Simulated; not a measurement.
All numbers below come from an electronic-structure code, DFT PBE, scalar-relativistic, plane waves, PAW. All cells share a 420 eV cutoff and Γ-centred k meshes spaced at most about 0.3 Å⁻¹ (about 0.25 or finer for metals, 2π included). No spin polarisation.

Each guess is relaxed in cell and atoms at zero pressure, on a coarse mesh first where it starts far from rest and then on a converged one. The steps can't lower the symmetry of the start, but it can rise. Energies are static (0 K, no zero-point motion).

Two unrelaxed guesses for SnPtSe₃:

A.

```
CELL_PARAMETERS angstrom
4.78191 0.00000 0.00000
-2.39095 4.14125 0.00000
0.00000 0.00000 4.38257
ATOMIC_POSITIONS crystal
Sn 0.00000 0.00000 0.00000
Pt 0.00000 0.00000 0.50000
Se 0.24289 0.00000 0.00000
Se 0.00000 0.24289 0.00000
Se 0.75711 0.75711 0.00000
```

B.

```
CELL_PARAMETERS angstrom
5.78201 0.00000 0.00000
-2.89101 5.00737 0.00000
0.00000 0.00000 5.17900
ATOMIC_POSITIONS crystal
Sn 0.00000 0.00000 0.50000
Pt 0.00000 0.00000 0.00000
Se 0.50000 0.00000 0.00000
Se 0.00000 0.50000 0.00000
Se 0.50000 0.50000 0.00000
```

Question: Do they relax into the same structure? If not, which is lower?

Answer: No. B ends lower, by 0.32 eV/atom. A: P-62m at 17.4 Å³/atom → P-62m at 31.2 Å³/atom; B: P6/mmm at 30.0 Å³/atom → P6/mmm at 28.9 Å³/atom. Counting Se atoms around Pt and Sn (those within 1.25 times the shortest such distance or 1.15 times the sum of covalent radii; a plus sign parts nearer from farther groups; the shortest distance is added where it is long for a bond), the end of A has Sn 3+3, Pt 6+6 from 3.7 Å and the end of B has Sn 12 from 3.8 Å, Pt 6. End of A. Conventional cell: a = 5.944 Å, c = 5.097 Å. Sn has 2 Pt at 2.55 Å, 3 Se at 2.65 Å and 3 Se at 3.29 Å; Pt is surrounded by 2 Sn at 2.55 Å; Se has 1 Sn at 2.65 Å, 4 Se at 3.02 Å and 1 Sn at 3.29 Å. End of B. Conventional cell: a = 5.686 Å, c = 5.152 Å. Sn has 2 Pt at 2.58 Å; Pt has 2 Sn at 2.58 Å and 6 Se at 2.84 Å; Se is surrounded by 4 Se at 2.84 Å and 2 Pt at 2.84 Å.

Ends held by symmetry can be saddle points. Neither end is the lowest form computed: that has space group Cmmm (No. 65) and lies 212 meV/atom below the better end. Even the lowest of the cells shown lies +0.32 eV/atom against the elements. Spin–orbit coupling, which can matter for Pt, is left out. Some structure types and database cells were kept out of the candidates from the start, so a known form may be missing.
